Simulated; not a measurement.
Single point with PBEsol, no spin polarisation. Cutoff 420 eV, PAW datasets, 6×6×4 Γ-centred k mesh, cold filling (width 0.1264 eV).

Computed maps in the lattice plane spanned by a (left to right, 5.62 Å, 17 points from zero) and b (bottom to top, 5.62 Å, 17 points from zero), 120° apart, at height 0.000 along c. The fields are smooth PAW ones with compensation charges, not the true ones near nuclei.

Valence density. Digits on a logarithmic scale: 0 up to 0.03 e/Å³, each further digit a factor of 1.6, 9 from 1.3 e/Å³ up:
```
99955799999755999
99655799997556999
75555689865555799
55555666655555565
67766555667765555
99986556899975557
99996569999975579
99986689999965699
99965699999866899
99755799999656999
97555799986556899
65555677665556677
55655555566665555
79975555689865555
99996557999975569
99995579999975599
99975699999965799
```

The cell is HfPd$_{3}$. Which atoms lie within 0.2 Å of this plane, and where (fractions of a and b)?

Pd at (0.50, 0.00), Pd at (0.00, 0.50), Pd at (0.50, 0.50), Hf at (0.00, 0.00). The whole cell:
```
CELL_PARAMETERS angstrom
5.61901 0.00000 0.00000
-2.80951 4.86621 0.00000
0.00000 0.00000 9.18024
ATOMIC_POSITIONS crystal
Pd 0.50000 0.00000 0.00000
Pd 0.50000 0.50000 0.50000
Pd 0.00000 0.50000 0.00000
Pd 0.50000 0.00000 0.50000
Pd 0.50000 0.50000 0.00000
Pd 0.00000 0.50000 0.50000
Hf 0.33330 0.66670 0.25000
Hf 0.66660 0.33330 0.75000
Hf 0.00000 0.00000 0.00000
Hf 0.00000 0.00000 0.50000
Pd 0.83300 0.66600 0.25000
Pd 0.16700 0.83300 0.75000
Pd 0.33400 0.16700 0.25000
Pd 0.16700 0.33400 0.75000
Pd 0.83300 0.16700 0.25000
Pd 0.66600 0.83300 0.75000
```

Origin: a known structure type with other elements, at an estimated volume, so it need not be a known compound.

Cost: the run behind this (16 atoms in its input) needed 3.3 min of wall time on one thread of Arm Neoverse V1, with a peak memory of 1 GiB. Command: `dft run input.yaml --threads 1 --pin off --max-ram 2560MiB --backend cpu --events-out ev --progress --plain --runs-dir out`. The host was shared, so the time is rough. The program was a development build.
